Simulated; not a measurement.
A relaxed cell of Si5Ge2 is given with its symmetry left out. The cell was found from a structure generator's guess, not taken from experiment.

These are results of DFT PBE, scalar-relativistic, plane waves, PAW, not measurements. Cutoff 420 eV, Γ-centred mesh, Gaussian smearing, no spin polarisation.

```
Si Ge
1.0
     3.28914    1.89899    4.36010
    -3.28914    1.89899    4.36010
     0.00000   -3.79797    4.36010
Si Ge
5 2
Direct
  0.11433 0.11433 0.11433
  0.88567 0.88567 0.88567
  0.71964 0.00000 0.28036
  0.28036 0.71964 0.00000
  0.00000 0.28036 0.71964
  0.69972 0.69972 0.69972
  0.30028 0.30028 0.30028
```

Formation energies are uncorrected and refer to the elements' standard structures at the same level.

(1) Find its symmetry and describe it.

(2) How far does it lie from the elements in energy?

(3) Is it a metal?

## Answers

(1) R32 (No. 155). Conventional cell: a = 6.578 Å, c = 13.080 Å. Si on a site of symmetry 3 has 3 Si at 2.37 Å, 1 Ge at 2.43 Å and 1 Si at 2.99 Å; Si on a site of symmetry 2 is surrounded by 2 Si at 2.37 Å and 2 Ge at 2.43 Å; Ge is surrounded by 4 Si at 2.43 Å.

(2) +0.192 eV/atom. It can't be a ground state, since the elements alone are lower.

(3) No, the gap on the 6×6×6 mesh is 0.72 eV.

The last run used a 6×6×6 mesh for its 7-atom cell and Gaussian smearing of 0.02 eV. Kohn–Sham gaps at this level usually fall short of measured ones. A later test with randomly moved atoms came back to the same energy, though modes that don't fit the test's cell weren't probed.

Time and hardware: of two of the runs behind this (PBE cell relaxation; inputs of 7 atoms), the shorter took 81 s of wall time and the longer 1.9 min, on one thread of Intel Xeon at 2.5 GHz (Skylake/Cascade Lake). Launch command: `dft run input.yaml --threads 1 --pin off --max-ram 2560MiB --backend cpu --events-out ev --progress --plain --runs-dir out`. The hosts were shared, so the times are rough. The program was a development build.
